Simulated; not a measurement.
Computed with DFT PBE, scalar-relativistic, plane waves, PAW. Settings: cutoff 420 eV, Γ-centred meshes spaced at most about 0.3 Å⁻¹, and about 0.25 Å⁻¹ or finer for metals (2π included), Gaussian smearing. No spin polarisation.

Each guess is relaxed in cell and atoms at zero pressure, on a coarse mesh first where it starts far from rest and then on a converged one. The steps can't lower the symmetry of the start, but it can rise. Energies are static (0 K, no zero-point motion).

Two unrelaxed guesses for SnGe3Se4:

A.

```cif
data_structure
_symmetry_space_group_name_H-M 'I4/mmm'
_symmetry_Int_Tables_number 139
_cell_length_a 5.8378
_cell_length_b 5.8378
_cell_length_c 11.6756
_cell_angle_alpha 90.000
_cell_angle_beta 90.000
_cell_angle_gamma 90.000
_cell_volume 397.90
loop_
_atom_site_label
_atom_site_type_symbol
_atom_site_symmetry_multiplicity
_atom_site_Wyckoff_symbol
_atom_site_fract_x
_atom_site_fract_y
_atom_site_fract_z
_atom_site_occupancy
Sn1 Sn 2 a 0.00000 0.00000 0.00000 1
Ge1 Ge 4 d 0.00000 0.50000 0.25000 1
Ge2 Ge 2 b 0.50000 0.50000 0.00000 1
Se1 Se 4 e 0.00000 0.00000 0.25000 1
Se2 Se 4 c 0.50000 0.00000 0.00000 1
```

B.

```cif
data_structure
_symmetry_space_group_name_H-M 'R-3m:H'
_symmetry_Int_Tables_number 166
_cell_length_a 4.1279
_cell_length_b 4.1279
_cell_length_c 40.4453
_cell_angle_alpha 90.000
_cell_angle_beta 90.000
_cell_angle_gamma 120.000
_cell_volume 596.85
loop_
_atom_site_label
_atom_site_type_symbol
_atom_site_symmetry_multiplicity
_atom_site_Wyckoff_symbol
_atom_site_fract_x
_atom_site_fract_y
_atom_site_fract_z
_atom_site_occupancy
Sn1 Sn 3 b 0.33333 0.66667 0.16667 1
Ge1 Ge 6 c 0.66667 0.33333 0.08333 1
Ge2 Ge 3 a 0.00000 0.00000 0.00000 1
Se1 Se 6 c 0.33333 0.66667 0.04167 1
Se2 Se 6 c 0.66667 0.33333 0.20833 1
```

Question: Do they relax into the same structure? If not, which is lower?

Answer: No. B ends lower, by 15 meV/atom. A: I4/mmm at 24.9 Å³/atom → I4/mmm at 24.1 Å³/atom; B: R-3m at 24.9 Å³/atom → R-3m at 23.9 Å³/atom. Counting Ge or Se atoms around Sn (for each partner element, those within 1.25 times its shortest distance or 1.15 times the sum of covalent radii, where it is the nearest in units of that sum or under 1.3), the end of A and the end of B both have Sn 6. End of A. Conventional cell: a = 5.778 Å, c = 11.533 Å. Sn has 6 Se at 2.89–2.97 Å; around Ge on a site of symmetry -4m2 lie 6 Se at 2.88–2.89 Å; around Se on a site of symmetry 4mm lie 5 Ge at 2.80–2.89 Å and 1 Sn at 2.97 Å; 2 more sites not described. End of B. Conventional cell: a = 4.070 Å, c = 40.045 Å. Sn is surrounded by 6 Se at 2.99 Å; Ge on a site of symmetry 3m is surrounded by 6 Se at 2.84–2.85 Å; Se on its first site is surrounded by 6 Ge at 2.84–2.85 Å; 2 more sites not described.

Ends held by symmetry can be saddle points. For metals, differences of a few meV/atom aren't resolved.
